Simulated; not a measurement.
**PbS (zincblende structure)**

Computed with an electronic-structure code (plane waves, PAW, 420 eV cutoff): PBE, scalar-relativistic, no spin polarisation, Γ-centred 10×10×10 mesh, 0.05 eV Gaussian smearing. The datasets are the program's generated set soft_2.

```
Pb S
1.0
     0.00000    3.32383    3.32383
     3.32383    0.00000    3.32383
     3.32383    3.32383    0.00000
Pb S
1 1
Direct
  0.00000 0.00000 0.00000
  0.25000 0.25000 0.25000
```

The start was a prototype's sites filled with these elements. The Crystallography Open Database lists the compound in space groups C2/m, Fm-3m (rock salt), so this is a trial structure.

The geometry was relaxed with PBE and stays fixed; the gap of the first row includes a band path, the others are on their meshes. A negative pressure means that the level wants a smaller cell.

| level | k-mesh | gap (eV) | P (GPa) | rough cost (core-min) |
| --- | --- | --- | --- | --- |
| PBE | 10×10×10 | 0.84 | 0.0 | – |
| PBE with spin–orbit coupling | 10×10×10 | 0.80 | -0.1 | 0.5 |

Q: One more run on this cell gave a gap of 0.80 eV, a pressure of -1.7 GPa. Which level was it?
A. HSE06 (4×4×4)
B. PBEsol (10×10×10)
C. r²SCAN (10×10×10, 500 eV)
D. LDA (10×10×10)

A: B.

Q: One more run on this cell gave a gap of 1.04 eV, a pressure of -0.8 GPa. Which level was it?
A. HSE06 (4×4×4)
B. r²SCAN (10×10×10, 500 eV)
C. PBEsol (10×10×10)
D. LDA (10×10×10)

A: B.

The levels offered and not asked for:
| level | k-mesh | gap (eV) | P (GPa) | rough cost (core-min) |
| --- | --- | --- | --- | --- |
| LDA | 10×10×10 | 0.71 | -2.8 | 0.11 |
| HSE06 | 4×4×4 | 1.35 | -0.7 | 0.4 |

**Reading the ladder.**

To first order a pressure P at this geometry moves the equilibrium volume by ΔV/V ≈ P/B0, with B0 = 35 GPa from PBE's equation of state: r²SCAN −0.77/35.2 = −2.2 %, about 35.9 Å³/atom; PBEsol −1.68/35.2 = −4.8 %, about 35.0 Å³/atom; LDA −2.83/35.2 = −8.0 %, about 33.8 Å³/atom; HSE06 −0.68/35.2 = −1.9 %, about 36.0 Å³/atom (from 36.72). These are estimates, not relaxations, and those over 6 % overshoot where the cell shrinks, since it stiffens.

The pressures rise from LDA over PBEsol to PBE. The gradient terms favour an uneven density and so weaken the binding; PBEsol's are smaller than PBE's, and LDA has none.

Spin–orbit coupling narrows the gap on the mesh by 0.09 eV: it mixes and splits the levels near the band edges, and the outer parts move into the gap.

HSE06 widens the gap from 0.89 to 1.35 eV (meshes differ): its quarter of short-range exact exchange removes part of the self-interaction that holds occupied states too high in PBE.

Kohn–Sham gaps of semilocal functionals lie under measured ones, often by a third or more.

The hybrid's mesh is coarser. The hybrid's pressure is less tightly converged. Pressures are a third of the stress tensor's trace; costs are rough, on shared cores (Arm Neoverse V1).
